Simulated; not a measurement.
# Ba started on an F site and F started on a Ba site in perovskite LiBaF3, 40 atoms, charge 0, part 2 of 3

unnamed code, PAW. Earlier steps stand in the parts before.

## (3) HSE06 single point

Input file in.yaml:

```yaml
crystal:
  lattice:
    - [7.917162, 0.000000, 0.000000]
    - [0.000000, 7.917162, 0.000000]
    - [0.000000, 0.000000, 7.917162]
  atoms:
    - { symbol: Ba, position: [0.001677, 0.002086, 0.999299] }
    - { symbol: Ba, position: [0.009521, 0.508268, 0.002223] }
    - { symbol: Ba, position: [0.983326, 0.557811, 0.502213] }
    - { symbol: Ba, position: [0.507867, 0.009949, 0.002234] }
    - { symbol: Ba, position: [0.557343, 0.983752, 0.502197] }
    - { symbol: Ba, position: [0.520005, 0.520470, 0.994513] }
    - { symbol: Ba, position: [0.484035, 0.484469, 0.500054] }
    - { symbol: Ba, position: [0.066091, 0.066665, 0.493456] }
    - { symbol: F, position: [0.871287, 0.871585, 0.545064] }
    - { symbol: F, position: [0.278865, 0.279285, 0.999142] }
    - { symbol: F, position: [0.263201, 0.747931, 0.000051] }
    - { symbol: F, position: [0.261275, 0.776794, 0.499327] }
    - { symbol: F, position: [0.747477, 0.263597, 0.000039] }
    - { symbol: F, position: [0.776315, 0.261708, 0.499326] }
    - { symbol: F, position: [0.758938, 0.759379, 0.999144] }
    - { symbol: F, position: [0.686221, 0.686608, 0.466631] }
    - { symbol: F, position: [0.018499, 0.260258, 0.237573] }
    - { symbol: F, position: [0.019527, 0.262482, 0.755584] }
    - { symbol: F, position: [0.010133, 0.758699, 0.237914] }
    - { symbol: F, position: [0.019660, 0.745661, 0.782942] }
    - { symbol: F, position: [0.497745, 0.248654, 0.275139] }
    - { symbol: F, position: [0.499117, 0.252944, 0.726370] }
    - { symbol: F, position: [0.500838, 0.763884, 0.226727] }
    - { symbol: F, position: [0.509225, 0.760460, 0.755883] }
    - { symbol: F, position: [0.259841, 0.018948, 0.237660] }
    - { symbol: F, position: [0.262008, 0.019963, 0.755557] }
    - { symbol: F, position: [0.248168, 0.498162, 0.275182] }
    - { symbol: F, position: [0.252513, 0.499563, 0.726369] }
    - { symbol: F, position: [0.758300, 0.010556, 0.237966] }
    - { symbol: F, position: [0.745258, 0.020070, 0.782871] }
    - { symbol: F, position: [0.763467, 0.501258, 0.226679] }
    - { symbol: F, position: [0.759992, 0.509641, 0.755915] }
    - { symbol: Li, position: [0.263673, 0.264111, 0.219916] }
    - { symbol: Li, position: [0.263241, 0.263686, 0.777840] }
    - { symbol: Li, position: [0.259702, 0.762904, 0.248680] }
    - { symbol: Li, position: [0.261226, 0.762620, 0.750392] }
    - { symbol: Li, position: [0.762441, 0.260109, 0.248651] }
    - { symbol: Li, position: [0.762238, 0.261644, 0.750415] }
    - { symbol: Li, position: [0.754263, 0.754717, 0.240976] }
    - { symbol: Li, position: [0.769093, 0.769492, 0.755665] }
  symmetry: { detect: false }
kpoints:
  mp_grid: { grid: [1, 1, 1], shift: [0.25, 0.25, 0.25] }
hamiltonian:
  xc: hse06
scf:
  occupations: { method: fermi_dirac, width: 0.01 }
output:
  forces: true
  eigenvalues: true
  populations: true
  eigenstates: { kpoints: [[0.25, 0.25, 0.25]], e_range: [-6.0, 6.0], localisation: true }
```

Run with:

```console
> dft run in.yaml --threads 8 --pin off --max-ram 13300MiB --runs-dir r --events-out ev --progress --plain
```

The log of the run:

```text
Pseudopotentials: kind: paw
Functional definition: HSE06
  parameter a = 0.25
  parameter omega = 0.11/bohr
  exchange = pbe_x - a*pbe_x_sr(omega) + a*exact_x_sr(omega)
  correlation = pbe_c
Crystal: 40 atoms, lattice volume = 496.259 Å³
Basis set: ecut = 420 eV, 9771 PW (Γ), exchange–correlation on 108×108×108 points (8 copies of the dense FFT grid, shifted against one another)
Bands: 176, of which v1, the nominal top of the filled ones, is band 136 counted from 1 (135 counted from 0)
Symmetry: 1 space group operations
k-points: 1
Non-local potential: Ba, projectors of the file, l = 0: 3, l = 1: 2, l = 2: 2, l = 3: 2
Non-local potential: F, projectors of the file, l = 0: 2, l = 1: 2, l = 2: 1
Non-local potential: Li, projectors of the file, l = 0: 3, l = 1: 2, l = 2: 1
PAW form: soft (Blöchl's): semilocal exchange-correlation on the pseudo side does not see the compensation charge
PAW frozen core: Ba, regenerated for the run's functional, and the local potential with it (the file was generated under x = pbe(κ = 0.804, μ = 0.2195149727645171), c = pbe(β = 0.06672455060314922))
PAW frozen core: F, regenerated for the run's functional, and the local potential with it (the file was generated under x = pbe(κ = 0.804, μ = 0.2195149727645171), c = pbe(β = 0.06672455060314922))
PAW one-centre angular grid: Ba, 194 points (default); XC on 64 Gauss nodes
PAW one-centre angular grid: F, 110 points (default); XC on 64 Gauss nodes
PAW one-centre angular grid: Li, 110 points (default); XC on 96 Gauss nodes
Initial density: superposition of atomic densities (neutral atoms: chi_scale 0, normalization atom), corrected by the library's trained network
Initial wavefunctions: pseudopotential atomic-orbital guess
Functional: x = pbe(κ = 0.804, μ = 0.2195149727645171), c = pbe(β = 0.06672455060314922), warm-up for x = pbe(κ = 0.804, μ = 0.2195149727645171) + 0.25 (exact − pbe) at short range (hse, ω = 0.20786987370883472 Å⁻¹), c = pbe(β = 0.06672455060314922); HSE06 as pw.x's `hse` composes it (authors' and Libxc's form: `xc: wpbeh`)
SCF iter   1: F=—  HF=-68703.218544 eV  |F-HF|=—  |Δ(HF+E_count)|=         —  Δρ=1.85e-3  dr2=2.43e-2  ethr=1.77e-3  ⟨swp⟩=16.0  Hψ=1056  notcnv=0
preconditioner: auto → none  [insulator: Δε(μ)=5.964 eV  Ē_g=17.059 eV  σ=0.010 eV  W_gap=1.00  n_scr=122 (ndim 8)  ℏωp=26.7 eV  f_vac=0.010  D(μ)=0.00/eV (n_scr^D=0)]
SCF iter   2: F=—  HF=-68703.217555 eV  |F-HF|=—  |Δ(HF+E_count)|=   9.89e-4  Δρ=1.03e-3  dr2=3.84e-3  ethr=8.92e-6  ⟨swp⟩=10.0  Hψ=659  notcnv=0
SCF iter   3: F=-68703.217887 eV  HF=-68703.217549 eV  |F-HF|=3.37e-4  |Δ(HF+E_count)|=   5.95e-6  Δρ=4.75e-4  dr2=4.66e-4  ethr=1.41e-6  ⟨swp⟩=6.0  Hψ=552  notcnv=0
SCF 1 stopped early in 3 iterations: F = -68703.217887 eV  dr2 = 4.66e-4
Initial density: handed on by an earlier stage of this run
Initial wavefunctions: those handed on with the density
Functional: x = pbe(κ = 0.804, μ = 0.2195149727645171) + 0.25 (exact − pbe) at short range (hse, ω = 0.20786987370883472 Å⁻¹), c = pbe(β = 0.06672455060314922); HSE06 as pw.x's `hse` composes it (authors' and Libxc's form: `xc: wpbeh`)
Exchange kernel: α = 0.2500, screened, ω = 0.2079 Å⁻¹, Wigner–Seitz truncation, v(0) = 771.9244 eV·Å³, q-mesh 1×1×1, nearest image of the exchange supercell L = 7.92 Å, pair-density grid 40×40×40, without the augmentation charges, whose exchange is taken in its separable form (sized by the pseudopotential files, 54×54×54 at the most)
Frozen-core exchange: fock
SCF iter   1: F=—  HF=-68739.912994 eV  |F-HF|=—  |Δ(HF+E_count)|=         —  Δρ=9.02e-3  dr2=5.17e-1  ethr=1.71e-6  ⟨swp⟩=13.0  Hψ=1070  notcnv=0
preconditioner: auto → none  [insulator: Δε(μ)=8.029 eV  Ē_g=19.765 eV  σ=0.010 eV  W_gap=1.00  n_scr=122 (ndim 8)  ℏωp=26.7 eV  f_vac=0.011  D(μ)=0.00/eV (n_scr^D=0)]
SCF iter   2: F=—  HF=-68739.760432 eV  |F-HF|=—  |Δ(HF+E_count)|=   1.53e-1  Δρ=6.37e-3  dr2=6.53e-2  ethr=1.71e-6  ⟨swp⟩=8.0  Hψ=839  notcnv=0  defer=4
SCF iter   3: F=—  HF=-68739.817800 eV  |F-HF|=—  |Δ(HF+E_count)|=   5.74e-2  Δρ=2.39e-3  dr2=1.65e-2  ethr=1.71e-6  ⟨swp⟩=6.0  Hψ=685  notcnv=0
SCF iter   4: F=—  HF=-68739.812470 eV  |F-HF|=—  |Δ(HF+E_count)|=   5.33e-3  Δρ=9.58e-4  dr2=2.85e-3  ethr=1.71e-6  ⟨swp⟩=5.0  Hψ=442  notcnv=0
iter 5 solved again at ethr=1.27e-8 eV; its pass at ethr=8.56e-7 eV (dr2=3.47e-5 eV) is discarded
SCF iter   5: F=—  HF=-68739.811803 eV  |F-HF|=—  |Δ(HF+E_count)|=   6.68e-4  Δρ=1.16e-4  dr2=4.08e-4  ethr=1.27e-8  ⟨swp⟩=5.0  Hψ=903  notcnv=0
SCF iter   6: F=—  HF=-68739.815237 eV  |F-HF|=—  |Δ(HF+E_count)|=   3.43e-3  Δρ=5.65e-4  dr2=1.03e-3  ethr=1.27e-8  ⟨swp⟩=5.0  Hψ=737  notcnv=0
SCF iter   7: F=-68739.814884 eV  HF=-68739.814897 eV  |F-HF|=1.32e-5  |Δ(HF+E_count)|=   3.40e-4  Δρ=5.57e-5  dr2=1.80e-5  ethr=1.27e-8  ⟨swp⟩=5.0  Hψ=545  notcnv=0
SCF 2 stopped early in 7 iterations: F = -68739.814884 eV  dr2 = 1.80e-5
  Residual-converged pass: ⟨swp⟩=4.0  Hψ=476  notcnv=0  max |occ|·‖R‖ = 5.3e-6 eV (tolerance 6.7e-6 eV)  dr2=1.79e-5  dr2_onsite=1.04e-6  max |Δocc| = 0.0e0
[... from here the SCF cycle lines were not kept, up to the last twenty ...]
hybrid outer 1: dexx = +8.374e-2 eV, tail = 2.75e-4 eV
SCF iter   1: F=—  HF=-68739.814758 eV  |F-HF|=—  |Δ(HF+E_count)|=         —  Δρ=8.51e-5  dr2=2.30e-5  ethr=5.05e-7  ⟨swp⟩=9.0  Hψ=469  notcnv=0
preconditioner: auto → none  [insulator: Δε(μ)=7.728 eV  Ē_g=19.607 eV  σ=0.010 eV  W_gap=1.00  n_scr=122 (ndim 8)  ℏωp=26.7 eV  f_vac=0.012  D(μ)=0.00/eV (n_scr^D=0)]
SCF iter   2: F=—  HF=-68739.814757 eV  |F-HF|=—  |Δ(HF+E_count)|=   9.27e-7  Δρ=2.65e-5  dr2=1.61e-6  ethr=7.64e-9  ⟨swp⟩=4.0  Hψ=474  notcnv=0
SCF iter   3: F=—  HF=-68739.814760 eV  |F-HF|=—  |Δ(HF+E_count)|=   2.28e-6  Δρ=1.24e-5  dr2=4.69e-7  ethr=4.89e-10  ⟨swp⟩=6.0  Hψ=560  notcnv=0
SCF iter   4: F=—  HF=-68739.814759 eV  |F-HF|=—  |Δ(HF+E_count)|=   4.22e-8  Δρ=1.01e-5  dr2=3.41e-7  ethr=1.62e-10  ⟨swp⟩=4.0  Hψ=449  notcnv=0
SCF iter   5: F=-68739.814759 eV  HF=-68739.814759 eV  |F-HF|=1.62e-9  |Δ(HF+E_count)|=   1.05e-7  Δρ=9.58e-7  dr2=7.21e-9  ethr=1.15e-10  ⟨swp⟩=3.0  Hψ=392  notcnv=0
SCF 3 converged in 5 iterations: F = -68739.814759 eV  dr2 = 7.21e-9
  Residual-converged pass: ⟨swp⟩=3.0  Hψ=448  notcnv=0  max |occ|·‖R‖ = 1.8e-6 eV (tolerance 2.0e-6 eV)  dr2=6.65e-9  dr2_onsite=2.37e-10  max |Δocc| = 0.0e0
hybrid outer 2: dexx = +2.557e-6 eV, tail = 5.81e-8 eV, Δε = 1.77e-3 eV (about 3.41e-5 eV left of the loop's levels), ΔF = 4.05e-3 eV/Å (tail 3.77e-4)
NSCF: frozen V_eff on 1 k-points
hybrid SCF converged: 2 outer / 12 inner (+3 warm-up), last move |dexx| = 2.56e-6 eV, tail = 5.81e-8 eV
Stability not checked: this state was not tested for a lower state beside it, because the functional holds exact exchange (a hybrid, or Hartree-Fock), whose exchange loop this test does not read (fock_operator; see scf.lower_state_search)
Free energy (F): -68739.814760 eV
Harris-Foulkes:  -68739.814760 eV  (|F-HF|=1.62e-9)
Internal energy: -68739.814760 eV  (E = F + TS)
E sigma→0 (E₀):  -68739.814760 eV
Fermi energy:    8.289541 eV
--- Per-component energies (eV) ---
  E_band       = -1671.981453
  E_kinetic    = 6594.819833
  E_local      = -15640.963053  (includes V_loc(G=0)·N_el)
  E_nonlocal   = 1920.016169
  E_hartree    = 5874.223907
  E_xc         = -2716.510600
  E_vxc        = -2951.941985  (∫ρ·V_xc dr)
  E_exx        = -890.265019  (= α·E_x^exact, valence–valence)
  E_paw        = -46615.509150  (= ΣΔE_a)
  E_vpaw       = -1561.881906  (= ΣTr[D̂ρ^β])
  E_aug_tail   = 0.049842  (compensation charges beyond the density's cutoff)
  E_ewald      = -17263.766168
  E_core_change = -1.910567  (= ΣΔE_core)
  E_smearing   = -0.000000  (= −TS)
  E_closure    = 0.000047  (closes the sum)
  Σ components = -68739.814760   (vs F -68739.814760, Δ=0.00e0)
--- Forces (eV/Å), atoms counted from 1 ---
  atom   1  Ba     0.01562912     0.01487493    -0.01032240
  atom   2  Ba     0.00977444    -0.00186731    -0.00684777
  atom   3  Ba    -0.01074404    -0.02479816     0.00082452
  atom   4  Ba    -0.00320010     0.01057150    -0.00896964
  atom   5  Ba    -0.02508163    -0.01188314     0.00249311
  atom   6  Ba    -0.02776433    -0.02969956     0.01386132
  atom   7  Ba     0.04519500     0.04496368    -0.00223038
  atom   8  Ba     0.00044990    -0.00333409    -0.01255922
  atom   9  F      0.00741021     0.00889222     0.05428280
  atom  10  F     -0.02407222    -0.02413264     0.00171907
  atom  11  F      0.00276684     0.01094432     0.00297430
  atom  12  F      0.00845482    -0.00841342    -0.00297729
  atom  13  F      0.01080451     0.00184158     0.00278656
  atom  14  F     -0.00741590     0.00850263    -0.00310898
  atom  15  F     -0.00050043     0.00058000     0.00335325
  atom  16  F     -0.01863607    -0.01675086    -0.07121434
  atom  17  F      0.02785316     0.00830632     0.01845322
  atom  18  F      0.01813644     0.00470372    -0.01004584
  atom  19  F      0.01859416     0.02002616     0.01885587
  atom  20  F      0.03561994     0.02417541    -0.02084753
  atom  21  F     -0.04461889     0.00665293    -0.02118868
  atom  22  F     -0.05417467     0.00957222     0.01724107
  atom  23  F     -0.04593718    -0.00948738     0.02282597
  atom  24  F     -0.02113075    -0.01128827    -0.01509860
  atom  25  F      0.00882296     0.02846591     0.01783874
  atom  26  F      0.00490480     0.01908045    -0.00973747
  atom  27  F      0.00783543    -0.04494274    -0.02123134
  atom  28  F      0.01006086    -0.05409945     0.01750758
  atom  29  F      0.01930411     0.01866516     0.01865912
  atom  30  F      0.02453751     0.03614966    -0.02045441
  atom  31  F     -0.01029992    -0.04586377     0.02353707
  atom  32  F     -0.01049428    -0.02070814    -0.01573373
  atom  33  Li     0.00737396     0.00706795    -0.06838149
  atom  34  Li     0.00689307     0.00585080     0.06730733
  atom  35  Li     0.00670847     0.00620627    -0.00921442
  atom  36  Li    -0.00958993     0.00201795     0.00874031
  atom  37  Li     0.00617575     0.00860541    -0.00968439
  atom  38  Li    -0.00018134    -0.00881636     0.00887329
  atom  39  Li    -0.01076168    -0.01255266    -0.01088441
  atom  40  Li     0.02053378     0.02098916     0.02841663
  max |Σ_I F_I| component: 9.32e-4 eV/Å
--- Band table (eV) ---
  k-point 0: bands = ["-39.7383", "-39.6792", "-39.4985", "-39.3164", "-39.3160", "-39.3102", "-39.3063", "-39.3060", "-20.7234", "-20.5471", "-20.4943", "-20.4625", "-20.4220", "-20.2728", "-20.2222", "-20.1794", "-18.2935", "-18.0145", "-17.9761", "-17.9017", "-17.8618", "-17.8348", "-17.8265", "-17.7509", "-17.6766", "-17.6752", "-17.6076", "-17.5764", "-17.5166", "-17.5004", "-17.4924", "-17.4673", "-17.4158", "-17.3995", "-17.3763", "-17.3226", "-17.2961", "-17.2665", "-17.2021", "-16.9925", "-5.1795", "-5.1772", "-5.0359", "-4.9333", "-4.9092", "-4.8616", "-4.8458", "-4.7929", "-4.7544", "-4.7514", "-4.6437", "-4.6328", "-4.5907", "-4.5527", "-4.5029", "-4.4577", "-4.4567", "-4.4207", "-4.3354", "-4.2949", "-4.2745", "-4.2628", "-4.2003", "-4.1447", "0.7228", "0.9423", "0.9753", "0.9891", "1.0556", "1.1549", "1.1877", "1.2111", "1.3743", "1.3808", "1.4388", "1.5052", "1.5141", "1.5793", "1.6416", "1.7001", "1.7640", "1.8771", "1.8816", "1.9333", "1.9545", "2.0440", "2.0606", "2.0748", "2.0760", "2.1780", "2.1832", "2.2465", "2.2566", "2.2917", "2.3062", "2.3767", "2.3896", "2.4983", "2.5163", "2.5624", "2.5727", "2.5905", "2.6203", "2.6513", "2.6823", "2.6956", "2.7317", "2.7359", "2.8042", "2.8118", "2.8286", "2.8763", "2.9124", "2.9359", "2.9737", "2.9827", "3.0299", "3.0594", "3.0782", "3.1074", "3.1288", "3.1553", "3.1642", "3.1941", "3.1992", "3.2920", "3.3065", "3.3085", "3.4187", "3.4529", "3.4914", "3.5952", "3.6105", "3.8246", "3.9671", "4.4264", "12.1527", "13.2820", "13.4302", "13.8418", "14.1167", "14.3205", "14.3743", "14.5287", "14.6080", "14.7377", "14.8616", "14.8700", "14.9538", "14.9675", "15.1117", "15.2129", "15.3632", "15.3943", "15.5299", "15.6461", "15.8015", "15.8761", "15.9921", "16.0845", "16.1815", "16.2678", "16.2858", "16.3710", "16.3799", "16.4881", "16.5209", "16.5786", "16.6137", "16.6867", "16.7444", "16.7939", "17.0574", "17.1229", "17.2045", "17.2361"]
--- Löwdin populations: 40 sites ---
  site symbol       q [e]
     0     Ba      8.1300
     1     Ba      8.1331
     2     Ba      8.1340
     3     Ba      8.1331
     4     Ba      8.1341
     5     Ba      8.1281
     6     Ba      8.1184
     7     Ba      8.1006
     8      F      7.7663
     9      F      7.7870
    10      F      7.7801
    11      F      7.7782
    12      F      7.7801
    13      F      7.7782
    14      F      7.7794
    15      F      7.7722
    16      F      7.7796
    17      F      7.7785
    18      F      7.7770
    19      F      7.7785
    20      F      7.7779
    21      F      7.7780
    22      F      7.7790
    23      F      7.7771
    24      F      7.7796
    25      F      7.7785
    26      F      7.7779
    27      F      7.7780
    28      F      7.7770
    29      F      7.7785
    30      F      7.7790
    31      F      7.7771
    32     Li      2.2817
    33     Li      2.2806
    34     Li      2.2837
    35     Li      2.2838
    36     Li      2.2837
    37     Li      2.2838
    38     Li      2.2875
    39     Li      2.2881
  spilling = 0.007511 (of n_electrons = 272.000000)
```

Run time: 58 s. Hardware: 8 threads of Intel Xeon Platinum 8259CL at 2.50GHz, shared host; peak memory 2 GiB.

At the single k point (¼, ¼, ¼) the filled levels end at 4.426 eV and the empty ones begin at 12.153 eV, a spacing of 7.73 eV.

The states next to the gap (eigenstates.tsv), from the top filled level:

```
level (eV)  spin  filling  atoms sharing it  main element  its share  largest atom
     -0.46  both     2.00               7.1             F       0.97     F9 (0.27)
      0.00  both     2.00               3.1             F       0.91     F9 (0.41)
      7.73  both     0.00              11.4            Ba       0.39    Ba8 (0.18)
```

Forces by HSE06 reach 0.08 eV/Å at most on these atoms (on F16).

(Part 2 of 3 ends here.)
